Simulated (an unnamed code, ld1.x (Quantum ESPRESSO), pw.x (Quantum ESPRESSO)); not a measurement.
**pw.x on fcc Si: one setting changed**

Potential: norm-conserving RRKJ (Kleinman–Bylander form), ld1.x (Quantum ESPRESSO) 7.5, PBEsol; core [Ne], reference 3s2 3p2; waves: 3p (bound): rc 1.95 bohr; 3d channel at 0.25 Ry: rc 1.60 bohr; 3s (bound): rc 1.75 bohr; local part: the s channel; core correction: a·sin(br)/r model core inside 1.20 bohr; rho0 0.02.

The reference run (k-mesh 15³, cutoffs 50/200 Ry, Fermi–Dirac 0.01 Ry, mixing_beta 0.4, conv_thr 1e-9, no spin) gives 0.05 GPa at 14.001 Å³/atom, where all-electron LAPW gives 0.43 GPa. This run, with its own iteration cap, changes ecutwfc (ecutrho with it) to 8, a wrong or extreme entry chosen on purpose.

```
&control
  calculation='scf', prefix='x', pseudo_dir='./', outdir='./tmp', tstress=.true., disk_io='none'
/
&system
  ibrav=0, nat=1, ntyp=1, ecutwfc=8, ecutrho=32, nbnd=9,
  occupations='smearing', smearing='fd', degauss=0.01
/
&electrons
  conv_thr=1e-09, mixing_beta=0.4, electron_maxstep=70
/
ATOMIC_SPECIES
Si 1.0 Si.UPF
CELL_PARAMETERS angstrom
  0.00000000 1.91297673 1.91297673
  1.91297673 0.00000000 1.91297673
  1.91297673 1.91297673 0.00000000
ATOMIC_POSITIONS crystal
Si 0.0000 0.0000 0.0000
K_POINTS automatic
15 15 15 0 0 0
```

```bash
pw.x < Si.scf.in > Si.scf.out
```

Task: How does the run end?

Result: It converges in 6 iterations; the free energy moves by +1.26 eV/atom and the pressure by -15.88 GPa. The result is not a property of the crystal.

```
Message from routine setup:
     using ibrav=0 with symmetry is DISCOURAGED, use correct ibrav instead
     lattice parameter (alat)  =       5.1124  a.u.
     unit-cell volume          =      94.4834 (a.u.)^3
     number of electrons       =         4.00
     number of Kohn-Sham states=            9
     kinetic-energy cutoff     =       8.0000  Ry
     charge density cutoff     =      32.0000  Ry
     scf convergence threshold =      1.0E-09
     Exchange-correlation= PBESOL
     number of k points=   120  Fermi-Dirac smearing, width (Ry)=  0.0100
     iteration #  1     ecut=     8.00 Ry     beta= 0.40
     total energy              =      -8.98992533 Ry
     estimated scf accuracy    <       0.01098803 Ry
     iteration #  2     ecut=     8.00 Ry     beta= 0.40
     total energy              =      -8.98890013 Ry
     estimated scf accuracy    <       0.00331450 Ry
     iteration #  3     ecut=     8.00 Ry     beta= 0.40
     total energy              =      -8.98907388 Ry
     estimated scf accuracy    <       0.00000910 Ry
     iteration #  4     ecut=     8.00 Ry     beta= 0.40
     total energy              =      -8.98907528 Ry
     estimated scf accuracy    <       0.00000005 Ry
     iteration #  5     ecut=     8.00 Ry     beta= 0.40
     total energy              =      -8.98907529 Ry
     estimated scf accuracy    <          2.9E-09 Ry
     iteration #  6     ecut=     8.00 Ry     beta= 0.40
     the Fermi energy is    11.4541 ev
!    total energy              =      -8.98907529 Ry
     estimated scf accuracy    <          1.4E-11 Ry
     smearing contrib. (-TS)   =      -0.00190956 Ry
     The total energy is F=E-TS. E is the sum of the following terms:
     one-electron contribution =       4.96098645 Ry
     hartree contribution      =       0.01964632 Ry
     xc contribution           =      -3.82149828 Ry
     ewald contribution        =     -10.14630022 Ry
     convergence has been achieved in   6 iterations
          total   stress  (Ry/bohr**3)                   (kbar)     P=     -158.23
     Message from routine punch:
     Nothing written, as per user request (disk_io='none')
```

The run took about 0.6 s on one core of a shared host (Neoverse-V1, 32 threads, 247 GiB, load 42).
